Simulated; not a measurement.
Ag$_{2}$B$_{3}$, a cell with a point defect

```yaml
crystal:
  lattice:
    - [4.35591, 2.56618, 0.10477]
    - [-1.49927, 2.64810, -0.01175]
    - [0.06292, 0.02168, 3.15096]
  atoms:
    - { symbol: B, position: [0.15850, 0.50169, 0.49360] }
    - { symbol: B, position: [0.33677, 0.99530, 0.49579] }
    - { symbol: B, position: [0.82561, 0.50403, 0.49399] }
    - { symbol: Ag, position: [0.00225, 0.98972, 0.97749] }
    - { symbol: Ag, position: [0.49825, 0.49128, 0.99141] }
```

The numbers come from plane-wave PAW DFT: PBE, no spin polarisation, 420 eV, 4×6×6 (shifted by 0, 0.5, 0 steps) k points, fermi-dirac occupations (width 0.1 eV). Nothing was relaxed.

Q: Is it stable against the elements?

A: 1.23 eV an atom against the elements' usual phases (free molecules for gases, crystals otherwise, with no correction for O₂ or N₂), so at this geometry it isn't bound against them. Relaxing would lower it.

Q: Where is the largest force?

A: The largest is on Ag4: 2.22 eV/Å, components (-1.88, -0.72, 0.95). It makes 161° with the line to a nearest neighbour, B2 at 2.23 Å, pointing away from it.

Q: Is the cell too large or too small?

A: The pressure is 38.3 GPa (compression positive), so with the atoms held at these fractions the cell would first expand; the forces are large, so a full relaxation may end otherwise. The principal stresses 26.4, 33.5, 55.0 GPa differ, so its shape would change too.

Q: What happens at the Fermi level?

A: It is a metal, with about 2.3 states/eV a cell as the mean within 0.25 eV of the Fermi level, mostly B p (54 %), Ag d (21 %) and B s (19 %).

Origin: a cell with a point defect, so it need not be a known compound. Caveats: the k mesh is coarse if the cell is a metal; atoms or cell far from equilibrium.

Cost: the run behind this (5 atoms in its input) took 63 s on 2 threads (processor not recorded). The program was a development build.
